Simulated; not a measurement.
All numbers below come from DFT PBE, scalar-relativistic, plane waves, PAW. Settings: cutoff 420 eV, Γ-centred meshes spaced at most about 0.3 Å⁻¹, and about 0.25 Å⁻¹ or finer for metals (2π included), Gaussian smearing. No spin polarisation in the final relaxations.

Temperature and zero-point effects are left out. All come from trial cells, and lower structures may exist.

Question: Order these relaxed structures of NaWSe3 by energy, lowest first, with the energy over the lowest of them.
A.

Space group Pm-3m (No. 221). a = 5.005 Å, b = 5.005 Å, c = 5.005 Å, α = 90.00°, β = 90.00°, γ = 90.00°
```json
{"atom": "Na", "site": "1b", "symmetry": "m-3m", "x": "0.5000", "y": "0.5000", "z": "0.5000"}
{"atom": "W", "site": "1a", "symmetry": "m-3m", "x": "0.0000", "y": "0.0000", "z": "0.0000"}
{"atom": "Se", "site": "3d", "symmetry": "4/mm.m", "x": "0.0000", "y": "0.0000", "z": "0.5000"}
```

B.

Space group P4mm (No. 99). a = 4.748 Å, b = 4.748 Å, c = 6.198 Å, α = 90.00°, β = 90.00°, γ = 90.00°
| atom | site | symmetry | x | y | z |
| --- | --- | --- | --- | --- | --- |
| Na | 1b | 4mm | 0.5000 | 0.5000 | 0.3463 |
| W | 1a | 4mm | 0.0000 | 0.0000 | 0.8185 |
| Se | 2c | 2mm. | 0.0000 | 0.5000 | 0.6899 |
| Se | 1a | 4mm | 0.0000 | 0.0000 | 0.1916 |

C.

Space group Cmmm (No. 65). a = 5.220 Å, b = 8.239 Å, c = 4.950 Å, α = 90.00°, β = 90.00°, γ = 90.00°
```json
{"atom": "Na", "site": "2c", "symmetry": "mmm", "x": "0.5000", "y": "0.0000", "z": "0.5000"}
{"atom": "W", "site": "2a", "symmetry": "mmm", "x": "0.0000", "y": "0.0000", "z": "0.0000"}
{"atom": "Se", "site": "4i", "symmetry": "m2m", "x": "0.5000", "y": "0.8240", "z": "0.0000"}
{"atom": "Se", "site": "2d", "symmetry": "mmm", "x": "0.0000", "y": "0.0000", "z": "0.5000"}
```

Answer: B (0 meV/atom), A (42 meV/atom), C (137 meV/atom). Forms: B P4mm; A cubic perovskite type, Pm-3m; C Cmmm. Counting Se atoms around Na and W (those within 1.25 times the shortest such distance or 1.15 times the sum of covalent radii; a plus sign parts nearer from farther groups; the shortest distance is added where it is long for a bond): B has Na 4+4, W 5; A has Na 12 from 3.5 Å, W 6; C has Na 2+4, W 4+4.

Spin–orbit coupling, which can matter for W, is left out. In P4mm, Pm-3m, Cmmm an odd number of electrons in the primitive cell allows no gap without spin; a larger cell or a magnetic state could open one. A magnetic state wasn't ruled out in cells without spin, among them P4mm, Pm-3m, Cmmm. Cells relaxed within their symmetry can be saddle points. Some structure types and database cells were kept out of the candidates from the start, so a known form may be missing.

Run times: 3 of the runs behind this (PBE cell relaxation; inputs of 5 atoms) needed 40 s to 8.8 min of wall time each, on one thread of Arm Neoverse V1. Launch command: `dft run input.yaml --threads 1 --pin off --max-ram 2560MiB --backend cpu --events-out ev --progress --plain --runs-dir out`. The hosts were shared, and the program was a development build.
